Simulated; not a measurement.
## Guessed and relaxed cells of GeS

Recipe of this trial structure of GeS: sheets of the GeAs type as a bilayer (elements of the layers in order: GeS (GeAs type), GeS (GeAs type)). A sheet's type names the database crystal that the layer was cut from. Its size is a rough estimate.

Only a and b repeat, and vacuum parts the sheet from its images along c. Symmetry isn't written into the files.

start.cif

```cif
data_structure
_symmetry_space_group_name_H-M 'P 1'
_symmetry_Int_Tables_number 1
_cell_length_a 3.5493
_cell_length_b 3.5493
_cell_length_c 20.0000
_cell_angle_alpha 90.000
_cell_angle_beta 90.000
_cell_angle_gamma 120.000
_cell_volume 218.20
loop_
_atom_site_label
_atom_site_type_symbol
_atom_site_fract_x
_atom_site_fract_y
_atom_site_fract_z
_atom_site_occupancy
Ge1 Ge 0.00000 0.00000 0.36619 1
Ge2 Ge 0.66667 0.33333 0.57763 1
S1 S 0.33333 0.66667 0.42238 1
S2 S 0.00000 0.00000 0.63381 1
```

The calculation used an electronic-structure code, DFT PBE+D3(BJ), scalar-relativistic, plane waves, PAW. Cutoff 420 eV, Gaussian smearing, Γ-centred meshes. In-plane cell and atoms relax first on a coarse mesh and then on a converged one. The steps can't lower the symmetry of their start. No spin polarisation.

end.cif

```cif
data_structure
_symmetry_space_group_name_H-M 'P 1'
_symmetry_Int_Tables_number 1
_cell_length_a 3.4894
_cell_length_b 3.4894
_cell_length_c 34.5044
_cell_angle_alpha 90.000
_cell_angle_beta 90.000
_cell_angle_gamma 120.000
_cell_volume 363.83
loop_
_atom_site_label
_atom_site_type_symbol
_atom_site_fract_x
_atom_site_fract_y
_atom_site_fract_z
_atom_site_occupancy
Ge1 Ge 0.00000 0.00000 0.20482 1
Ge2 Ge 0.66667 0.33333 0.33555 1
S1 S 0.33333 0.66667 0.24410 1
S2 S 0.00000 0.00000 0.37480 1
```

The symmetry stays p3m1 (No. 69). The area per atom shrinks by 3.4 %, from 2.7 to 2.6 Å². The shortest distance goes from 2.34 Å (Ge–S) to 2.43 Å (Ge–S). The energy falls by about 0.12 eV/atom (the start's value is from the coarse mesh). The program sets the height of the box itself, so the height of the cell differs between start and end.

- Layer group: p3m1 (No. 69)
- In-plane cell: a = 3.489 Å, b = 3.489 Å, γ = 120.0°
- Area per atom: 2.64 Å²
- Thickness between the outermost nuclei: 5.87 Å
- Energy over the elements: −0.195 eV/atom
- Gap on the 12×12×1 mesh of the 4-atom cell: 1.25 eV

Energies over the elements count from the elements' standard structures at the same level, with no fitted energy shifts. A negative formation energy is needed for stability but isn't enough: competing phases decide.

The last run used Gaussian smearing of 0.02 eV. Kohn–Sham gaps at this level usually fall short of measured ones. Symmetry constrained the relaxation, so the result can be a saddle point. In all, the 3 runs took 120 s on 1 thread of Arm Neoverse V2, with other jobs on the host.
